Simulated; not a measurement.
# Ti₃SiO₈ (tetragonal HfO2 sites, Pmm2) by several functionals

All numbers come from a plane-wave code. Values at 0 K without nuclear motion; spin polarisation is off, and the phase may be a hypothetical one.

A 12-atom cell of Ti₃SiO₈ built on tetragonal HfO2 (relaxed group Pmm2) (no longer in that coordination), relaxed with r2SCAN. The symmetry is Pmm2 (No. 25, orthorhombic); conventional cell a = 3.639 Å, b = 5.878 Å, c = 6.048 Å, 10.78 Å³ an atom. Around Ti lie 6 O at 1.79–2.19 Å and 2 Ti at 2.91–2.97 Å; around Ti lie 6 O at 1.81–2.29 Å; around O lie 1 Si at 1.69 Å and 1 Ti at 1.81 Å; around O lie 1 Si at 1.93 Å and 3 Ti at 1.94–2.29 Å; around O lie 4 Ti at 1.96–2.16 Å; around O lie 2 Ti at 1.82 Å; around Si lie 6 O at 1.69–1.93 Å; around O lie 2 Si at 1.87 Å and 2 Ti at 2.19 Å (further sites aren't listed).

```
CELL_PARAMETERS angstrom
3.63881 0.00000 0.00000
0.00000 5.87816 0.00000
0.00000 0.00000 6.04757
ATOMIC_POSITIONS crystal
Ti 0.00000 0.74731 0.07036
Ti 0.50000 0.00000 0.44921
O 0.50000 0.72641 0.58571
O 0.50000 0.72518 0.18041
O 0.00000 0.00000 0.33034
O 0.00000 0.00000 0.89663
Ti 0.00000 0.25269 0.07036
Si 0.50000 0.50000 0.41224
O 0.50000 0.27359 0.58571
O 0.50000 0.27482 0.18041
O 0.00000 0.50000 0.34142
O 0.00000 0.50000 0.89722
```

Relaxed lattice by functional, symmetry kept:
```csv
functional,k mesh,a (Å),b (Å),c (Å),volume (Å³/atom)
PBE,8×4×6,3.675,5.892,6.745,12.17
r2SCAN,6×4×4,3.639,5.878,6.048,10.78
PBEsol,6×4×4,3.642,5.850,6.197,11.00
```

On this one geometry the levels give:

| level | k mesh | gap (eV) | kind | edges | least direct gap (eV) |
| --- | --- | --- | --- | --- | --- |
| r2SCAN | 8×4×4 | 3.29 | indirect | (0.406, 1/6, -1/2) → S | 3.47 |
| HSE06 | 4×4×4 | 4.53 | indirect | (0.406, 1/6, -1/2) → S | 4.72 |
| PBE0 | 4×4×4 | 5.29 | indirect | (0.406, 1/6, -1/2) → S | 5.48 |

Wave cutoffs: 420 eV, 500 eV (r2SCAN).
Points off the special ones are mesh points or PBE's searched band edges, reused at the other levels. PBE's own run along the path (2.94 eV) came before the search for the edges and missed one, so it isn't listed.

With HSE06 the valence top lies at k = (0.406, 1/6, -1/2) and the conduction bottom at S, 4.53 eV higher; the smallest vertical gap, at U–R (0.50 of the way from U), is 4.72 eV.

Among these functionals the gap stays indirect.

On the PBEsol cell (a = 3.642 Å, b = 5.850 Å, c = 6.197 Å), with PBEsol: The zone-centre optical frequencies run from 118 to 800 cm⁻¹, none imaginary (the rest of the zone wasn't tested). With the long-range field the highest mode reaches 929 cm⁻¹. The electronic dielectric tensor ε∞ is 4.87, 6.30 and 3.50 along x, y and z. With the ions relaxed, ε⁰ is 18.4, 28.4 and 5.0 along x, y and z. Born charges, averaged over directions: Ti +4.22 to +4.88, O -2.45 to -1.99, Si +4.05 e. The program notes that the ground state's band table doesn't vouch for all the bands that the response reads.

Coordinates of k points refer to the reciprocal vectors of the primitive cell of the runs.

The meshes of the hybrids are coarse, so their gaps aren't converged to the digits shown.

Timing: 8 timed runs behind this needed 6.3 s to 2.4 min of wall time each (median 58 s), on one NVIDIA H100 GPU, with 2 threads of AMD EPYC 7R13 (Zen 3). For example: PBE band structure, 6.3 s; r2SCAN single point, 8.8 s; r2SCAN relaxation, 44 s; PBE0 single point, 72 s; PBEsol relaxation, 2.1 min; PBE relaxation, 2.4 min. This isn't a like-for-like benchmark. The hosts were shared with other jobs. The program was a development build.
